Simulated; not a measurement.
Recipe of this trial structure of Dy₃AlC: random cell by space group and Wyckoff sites (Amm2, No. 38). Its size is a rough estimate.

```cif
data_structure
_symmetry_space_group_name_H-M 'Amm2'
_symmetry_Int_Tables_number 38
_cell_length_a 5.0845
_cell_length_b 7.1611
_cell_length_c 5.6261
_cell_angle_alpha 90.000
_cell_angle_beta 90.000
_cell_angle_gamma 90.000
_cell_volume 204.85
loop_
_atom_site_label
_atom_site_type_symbol
_atom_site_symmetry_multiplicity
_atom_site_Wyckoff_symbol
_atom_site_fract_x
_atom_site_fract_y
_atom_site_fract_z
_atom_site_occupancy
Dy1 Dy 4 d 0.00000 0.71270 0.60266 1
Dy2 Dy 2 a 0.00000 0.00000 0.39677 1
Al1 Al 2 b 0.50000 0.00000 0.50156 1
C1 C 2 b 0.50000 0.00000 0.12802 1
```

The calculation used DFT PBE, scalar-relativistic, plane waves, PAW, and for the lanthanide a 4f-in-core norm-conserving potential. Cutoff 630 eV, Gaussian smearing, Γ-centred meshes. Cell and atoms relax first on a coarse mesh, the cell is then made exact in the group found at 0.06 to 0.08 Å, and last on a converged mesh; the steps can't lower the symmetry of their start. No spin polarisation.

A guess keeps its type if space group and coordination stay and the shape of the cell changes little (axis ratios within about 15 %, angles within 6°); the volume may change.

Problem. Does this structure survive the relaxation?

Solution. It doesn't keep its type. The symmetry stays Amm2 (No. 38). The volume per atom grows by 8.5 %, from 20.5 to 22.2 Å³. The shortest distance goes from 2.10 Å (Al–C) to 2.07 Å (Al–C). Counting neighbours within 15 % of an atom's shortest distance, the start has Al 1, C 1, Dy 2/4 and the end Al 1, C 1, Dy 2/6. In detail, at the end Dy on a site of symmetry m is surrounded by 2 C at 2.48 Å, 1 Dy at 2.99 Å, 2 Al at 3.11 Å, 3 Dy at 3.23–3.36 Å and 3 Dy at 3.61–3.63 Å; Al has 1 C at 2.07 Å and 6 Dy at 3.04–3.11 Å; C is surrounded by 1 Al at 2.07 Å, 4 Dy at 2.48 Å and 2 Dy at 2.76 Å; 1 more site not described.

```cif
data_structure
_symmetry_space_group_name_H-M 'P 1'
_symmetry_Int_Tables_number 1
_cell_length_a 3.3561
_cell_length_b 5.9426
_cell_length_c 5.9426
_cell_angle_alpha 110.354
_cell_angle_beta 90.000
_cell_angle_gamma 90.000
_cell_volume 111.12
loop_
_atom_site_label
_atom_site_type_symbol
_atom_site_fract_x
_atom_site_fract_y
_atom_site_fract_z
_atom_site_occupancy
Dy1 Dy 0.00000 0.21284 0.84030 1
Dy2 Dy 0.00000 0.84030 0.21284 1
Dy3 Dy 0.00000 0.37578 0.37578 1
Al1 Al 0.50000 0.74909 0.74909 1
C1 C 0.50000 0.05364 0.05364 1
```

The zero of energy is the elements' standard structures at the same level; no fitted shifts are applied.

Problem. At what energy does it end?

Solution. −0.07 eV/atom.

The last run used a 10×6×6 mesh (in the run's order of axes) for its 5-atom cell and Gaussian smearing of 0.10 eV. The reference form of C is held partly by dispersion forces, which this level lacks. Symmetry constrained the relaxation, so the result can be a saddle point. Another cell of the same search, in Pm-3m, lies 0.32 eV/atom lower, so this cell isn't the stable form at this level.

The lanthanide is trivalent by construction, without f bands, f moments or other valences. The reference runs of the other elements, and any phases without the lanthanide, used 420 eV, which shifts energies against them by under 10 meV/atom. The lanthanide's reference is the lowest of its hcp, dhcp and fcc cells.

In counts of neighbours, a slash parts the counts of unlike sites.

Timing: 4 of the runs behind this (inputs of 5 atoms; 1 unconverged or failed) lasted 24 s to 5.7 min of wall time each, on one thread of Intel Xeon at 2.5 GHz (Skylake/Cascade Lake). Launch command: `dft run input.yaml --threads 1 --pin off --max-ram 2816MiB --backend cpu --events-out ev --progress --plain --runs-dir out`. The hosts were shared, so the times are rough. The program was a development build.
